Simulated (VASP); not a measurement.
# TaN in VASP: single point with PBE

Aim: the single point of TaN with PBE.

All numbers are computed with VASP 6.6.1; they aren't measurements. Logs are shortened: lines on timing, memory, paths and dates and some standing lists are left out, and cuts for length are marked.

## 1. The slab as given

The cell holds a slab with vacuum, 8 atoms: a = 3.123 Å, b = 3.123 Å, c = 26.563 Å, α = 90.00°, β = 90.00°, γ = 90.00°.

The cell was built by a generator and needn't be a form met in nature.

## 2. Single point, PBE

INCAR

```
SYSTEM = TaN
PREC = Accurate
ENCUT = 520
EDIFF = 1E-7
ISMEAR = 1
SIGMA = 0.1
LREAL = .False.
LASPH = .True.
NELM = 100
ALGO = Fast
ISIF = 2
LWAVE = .False.
LCHARG = .False.
LDIPOL = .True.
IDIPOL = 3
DIPOL = 0.5 0.5 0.352
GGA = PE
NBANDS = 42
```

KPOINTS

```
regular mesh
0
Gamma
  12 12 1
  0 0 0
```

POSCAR

```
TaN
1.0
    3.1228099925      0.0000000000      0.0000000000
    0.0000000000      3.1228099925      0.0000000000
    0.0000000000      0.0000000000     26.5625721684
Ta N
4 4
Direct
    0.0000000000      0.0000000000      0.2258817392
    0.5000000000      0.5000000000      0.3112121746
    1.0000000000      1.0000000000      0.3902507879
    0.5000000000      0.5000000000      0.4871161001
    0.5000000000      0.5000000000      0.2258817392
    0.0000000000      1.0000000000      0.3032802068
    0.5000000000      0.5000000000      0.3987010433
    0.0000000000      1.0000000000      0.4707760351
```

Potentials or basis: VASP PAW PBE potentials, release 64 (Ta_pv, N).

Started as:

```
cat potpaw_PBE.64/Ta_pv/POTCAR potpaw_PBE.64/N/POTCAR > POTCAR
mpirun -np 1 vasp_std > vasp.out
```

OUTCAR:

```text
SYSTEM = TaN
   PREC = Accurate
   ENCUT = 520
   EDIFF = 1E-7
   ISMEAR = 1
   LREAL = .False.
   LASPH = .True.
   NELM = 100
   ISIF = 2
   GGA = PE

 ion  position               nearest neighbor table
   1  0.000  0.000  0.226-   6 2.06   5 2.21   5 2.21   5 2.21   5 2.21   2 3.16   2 3.16   2 3.16
                             2 3.16
   2  0.500  0.500  0.311-   6 2.22   6 2.22   6 2.22   6 2.22   5 2.27   7 2.32   3 3.05   3 3.05
                             3 3.05   3 3.05   1 3.16   1 3.16   1 3.16   1 3.16
   3  0.000  0.000  0.390-   8 2.14   7 2.22   7 2.22   7 2.22   7 2.22   6 2.31   2 3.05   2 3.05
                             2 3.05   2 3.05   4 3.39   4 3.39   4 3.39   4 3.39
   4  0.500  0.500  0.487-   8 2.25   8 2.25   8 2.25   8 2.25   7 2.35   3 3.39   3 3.39   3 3.39
                             3 3.39
   5  0.500  0.500  0.226-   1 2.21   1 2.21   1 2.21   1 2.21   2 2.27
   6  0.000  0.000  0.303-   1 2.06   2 2.22   2 2.22   2 2.22   2 2.22   3 2.31
   7  0.500  0.500  0.399-   3 2.22   3 2.22   3 2.22   3 2.22   2 2.32   4 2.35
   8  0.000  0.000  0.471-   3 2.14   4 2.25   4 2.25   4 2.25   4 2.25

  LATTYP: Found a simple tetragonal cell.
 ALAT       =     3.1228099925
 C/A-ratio  =     8.5059841080

  Lattice vectors:

 A1 = (   3.1228099925,   0.0000000000,   0.0000000000)
 A2 = (   0.0000000000,   3.1228099925,   0.0000000000)
 A3 = (   0.0000000000,   0.0000000000,  26.5625721684)

Analysis of symmetry for initial positions (statically):
=====================================================================
 Subroutine PRICEL returns:
 Original cell was already a primitive cell.

 Routine SETGRP: Setting up the symmetry group for a
 simple tetragonal supercell.

 Subroutine GETGRP returns: Found  8 space group operations
 (whereof  8 operations were pure point group operations)
 out of a pool of 16 trial point group operations.

The static configuration has the point symmetry C_4v.

Analysis of symmetry for dynamics (positions and initial velocities):
=====================================================================
 Subroutine PRICEL returns:
 Original cell was already a primitive cell.

 Routine SETGRP: Setting up the symmetry group for a
 simple tetragonal supercell.

 Subroutine GETGRP returns: Found  8 space group operations
 (whereof  8 operations were pure point group operations)
 out of a pool of 16 trial point group operations.

The dynamic configuration has the point symmetry C_4v.

 Subroutine INISYM returns: Found  8 space group operations
 (whereof  8 operations are pure point group operations),
 and found     1 'primitive' translations

----------------------------------------------------------------------------------------

                                     Primitive cell

  volume of cell :     259.0367

  direct lattice vectors                    reciprocal lattice vectors
     3.122809993  0.000000000  0.000000000     0.320224414  0.000000000  0.000000000
     0.000000000  3.122809993  0.000000000     0.000000000  0.320224414  0.000000000
     0.000000000  0.000000000 26.562572168     0.000000000  0.000000000  0.037646957

  length of vectors
     3.122809993  3.122809993 26.562572168     0.320224414  0.320224414  0.037646957

  position of ions in fractional coordinates (direct lattice)
     0.000000000  0.000000000  0.225881739
     0.500000000  0.500000000  0.311212175
     0.000000000  0.000000000  0.390250788
     0.500000000  0.500000000  0.487116100
     0.500000000  0.500000000  0.225881739
     0.000000000  0.000000000  0.303280207
     0.500000000  0.500000000  0.398701043
     0.000000000  0.000000000  0.470776035

  ion indices of the primitive-cell ions
   primitive index   ion index
                 1           1
                 2           2
                 3           3
                 4           4
                 5           5
                 6           6
                 7           7
                 8           8

----------------------------------------------------------------------------------------

 KPOINTS: regular mesh

Automatic generation of k-mesh.
 Grid dimensions read from file:
 generate k-points for:   12   12    1

 Generating k-lattice:

  Cartesian coordinates                     Fractional coordinates (reciprocal lattice)
     0.026685368  0.000000000  0.000000000     0.083333333  0.000000000  0.000000000
     0.000000000  0.026685368  0.000000000     0.000000000  0.083333333  0.000000000
     0.000000000  0.000000000  0.037646957     0.000000000  0.000000000  1.000000000

  Length of vectors
     0.026685368  0.026685368  0.037646957

  Shift w.r.t. Gamma in fractional coordinates (k-lattice)
     0.000000000  0.000000000  0.000000000

 Subroutine IBZKPT returns following result:
 ===========================================

 Found     28 irreducible k-points:

 Following reciprocal coordinates:
            Coordinates               Weight
  0.000000  0.000000  0.000000      1.000000
  0.083333  0.000000  0.000000      4.000000
  0.166667  0.000000  0.000000      4.000000
  0.250000  0.000000  0.000000      4.000000
  0.333333  0.000000  0.000000      4.000000
  0.416667  0.000000  0.000000      4.000000
[... 16 lines left out ...]
  0.333333  0.333333  0.000000      4.000000
  0.416667  0.333333  0.000000      8.000000
 [... further k-points ...]
   k-points           NKPTS =     28   k-points in BZ     NKDIM =     28   number of bands    NBANDS=     42
   number of dos      NEDOS =    301   number of ions     NIONS =      8
   total plane-waves  NPLWV = 115200
   dimension x,y,z NGX =    24 NGY =   24 NGZ =  200
   dimension x,y,z NGXF=    48 NGYF=   48 NGZF=  400
   ions per type =               4   4
   NGX,Y,Z   is equivalent  to a cutoff of  12.78, 12.78, 12.52 a.u.
   NGXF,Y,Z  is equivalent  to a cutoff of  25.55, 25.55, 25.03 a.u.
 SYSTEM =  TaN
   PREC   = accura    normal or accurate (medium, high low for compatibility)
   ISTART =      0    job   : 0-new  1-cont  2-samecut
   ICHARG =      2    charge: 1-file 2-atom 10-const
   ISPIN  =      1    spin polarized calculation?
   LNONCOLLINEAR =      F non collinear calculations
   LSORBIT =      F    spin-orbit coupling
   LASPH  =      T    aspherical Exc in radial PAW
   ENCUT  =  520.0 eV  38.22 Ry    6.18 a.u.   5.81  5.81 49.39*2*pi/ulx,y,z
   NELM   =    100;   NELMIN=  2; NELMDL= -5     # of ELM steps
   EDIFF  = 0.1E-06   stopping-criterion for ELM
   LREAL  =      F    real-space projection
   EDIFFG = 0.1E-05   stopping-criterion for IOM
   NSW    =      0    number of steps for IOM
   IBRION =     -1    ionic relax: 0-MD 1-quasi-New 2-CG
   NFREE  =      0    steps in history (QN), initial steepest desc. (CG)
   ISIF   =      2    stress and relaxation
   ISYM   =      2    0-nonsym 1-usesym 2-fastsym
   POTIM  = 0.5000    time-step for ionic-motion
   TEBEG  =    0.0;   TEEND  =   0.0 temperature during run
   PSTRESS=    0.0 pullay stress
   NELECT =      64.0000    total number of electrons
   NUPDOWN=      -1.0000    fix difference up-down
   EMIN   =  10.00;   EMAX   =-10.00  energy-range for DOS
   EFERMI =   0.00;   METHOD = LEGACY
   ISMEAR =     1;   SIGMA  =   0.10  broadening in eV -4-tet -1-fermi 0-gaus
   EFERMI_NEDOS =   21; number of points for ismear=-14 and -15
   IALGO  =     68    algorithm
   IMIX   =      4    mixing-type and parameters
     AMIX     =   0.40;   BMIX     =  1.00
     AMIX_MAG =   1.60;   BMIX_MAG =  1.00
  volume/ion in A,a.u.               =      32.38       218.51
  Fermi-wavevector in a.u.,A,eV,Ry     =   1.027262  1.941243 14.357772  1.055266
  Thomas-Fermi vector in A             =   2.161197
   LORBIT       =      0    0 simple, 1 ext, 2 COOP (PROOUT), +10 PAW based schemes
   GGA     = PE    functional components
   LHFCALC =     F    Hartree Fock is set to
   AEXX    =    0.0000 exact exchange contribution
   IVDW    =     0    specifies the selected vdW correction
   LEPSILON=     F    determine dielectric tensor
   LRPA    =     F    only Hartree local field effects (RPA)
 non-spin polarized calculation
 RMM-DIIS sequential band-by-band and
 Methfessel and Paxton  Order N= 1 SIGMA  =   0.10
  energy-cutoff  :      520.00
  volume of cell :      259.04
 maximum number of plane-waves:      7056
 NGX is ok and might be reduce to    24
   NGX = 11   NGY = 11   NGZ = 99

 dipolmoment           0.000000      0.000000     -0.087476 electrons x Angstroem

 number of electron      64.0000002 magnetization

 dipolmoment           0.000000      0.000000      0.069514 electrons x Angstroem

 Free energy of the ion-electron system (eV)
  ---------------------------------------------------
  ext. energy  EPLUGINS =         0.00000000
  ---------------------------------------------------
  free energy    TOTEN  =       -84.86509026 eV

  energy without entropy =      -84.86055752  energy(sigma->0) =      -84.86357934

 E-fermi :   0.4739     XC(G=0):  -5.3775

 val. band max:        0.4556009394   @ k =   0.3333   0.0000   0.0000
 cond. band min:       0.4763283285   @ k =   0.5000   0.5000   0.0000
 fundamental gap:      0.0207273892
 Fermi energy:         0.4739443343

 k-point     1 :       0.0000    0.0000    0.0000
  band No.  band energies     occupation
      1     -35.8153      2.00000
      2     -35.5543      2.00000
      3     -35.4585      2.00000
      4     -35.4585      2.00000
      5     -35.3864      2.00000
      6     -35.2804      2.00000
[... 34 lines left out ...]
     41       2.0816     -0.00000
     42       2.8903      0.00000
[... 994 lines left out ...]
      2     -35.7602      2.00000
      3     -35.6965      2.00000
      4     -35.6403      2.00000
      5     -35.5734      2.00000
      6     -35.4574      2.00000
[... 34 lines left out ...]
     41       3.8090      0.00000
     42       4.0521      0.00000

 [... further k-points ...]

------------------------ aborting loop because EDIFF is reached ----------------------------------------

 vacuum level on the upper side and lower side of the slab       (xc-potential included)         0.532        -0.727

  FORCE on cell =-STRESS in cart. coord.  units (eV):
  Direction    XX          YY          ZZ          XY          YZ          ZX
  --------------------------------------------------------------------------------------
  -------------------------------------------------------------------------------------
  Total      -10.6860676    -10.6860676     -2.1326936      0.0000000     -0.0000000      0.0000000
  in kB      -66.0947939    -66.0947939    -13.1910024      0.0000000     -0.0000000      0.0000000
  external PRESSURE =     -48.4601967 kB  Pullay stress =       0.0000000 kB

 VOLUME and BASIS-vectors are now :
 -----------------------------------------------------------------------------
  energy-cutoff  :      520.00
  volume of cell :      259.04
      direct lattice vectors                 reciprocal lattice vectors
     3.122809993  0.000000000  0.000000000     0.320224414  0.000000000  0.000000000
     0.000000000  3.122809993  0.000000000     0.000000000  0.320224414  0.000000000
     0.000000000  0.000000000 26.562572168     0.000000000  0.000000000  0.037646957

 POSITION                                       TOTAL-FORCE (eV/Angst)
 -----------------------------------------------------------------------------------
      0.00000      0.00000      6.00000         0.000000      0.000000      1.128966
      1.56140      1.56140      8.26660        -0.000000      0.000000     -0.389662
      0.00000      0.00000     10.36606         0.000000      0.000000      0.226185
      1.56140      1.56140     12.93906         0.000000     -0.000000     -2.635144
      1.56140      1.56140      6.00000         0.000000      0.000000     -1.048843
      0.00000      0.00000      8.05590         0.000000      0.000000     -0.066319
      1.56140      1.56140     10.59053         0.000000      0.000000      0.969553
      0.00000      0.00000     12.50502         0.000000      0.000000      1.815264
 -----------------------------------------------------------------------------------
    total drift:                                0.000000     -0.000000      0.000163

  FREE ENERGIE OF THE ION-ELECTRON SYSTEM (eV)
  ---------------------------------------------------
  free  energy   TOTEN  =       -84.8650902568 eV

  energy  without entropy=      -84.8605575160  energy(sigma->0) =      -84.86357934

 vacuum level on the upper side and lower side of the slab         4.996         3.712
```

It took 14 min on 1 thread of Intel Xeon Platinum 8259CL at 2.50GHz (Skylake/Cascade Lake), shared host; peak memory 0.47 GiB.

Results:

```
Free energy            : -84.8651 eV
Largest force          : 2.635 eV/Å
Band gap on the k mesh : none (metal or under the smearing width)
```

Forces on the atoms (eV/Å):
```
Ta   0.000  0.000  1.129
Ta   0.000  0.000 -0.390
Ta   0.000  0.000  0.226
Ta   0.000  0.000 -2.635
N    0.000  0.000 -1.049
N    0.000  0.000 -0.066
N    0.000  0.000  0.970
N    0.000  0.000  1.815
```

Levels at points of the mesh, in eV from the Fermi level:
```tsv
k point	band 29	band 30	band 31	band 32	band 33	band 34	band 35	band 36
(0.00, 0.00, 0.00)	-3.00	-3.00	-2.89	-2.15	-0.81	-0.58	-0.58	0.25
(0.50, 0.00, 0.00)	-0.24	0.07	0.55	0.93	1.18	1.44	1.78	1.80
(0.50, 0.50, 0.00)	-3.01	-3.01	-0.49	-0.49	0.00	0.00	1.93	2.31
```

Spin-orbit coupling is left out, which matters for the levels of Ta.
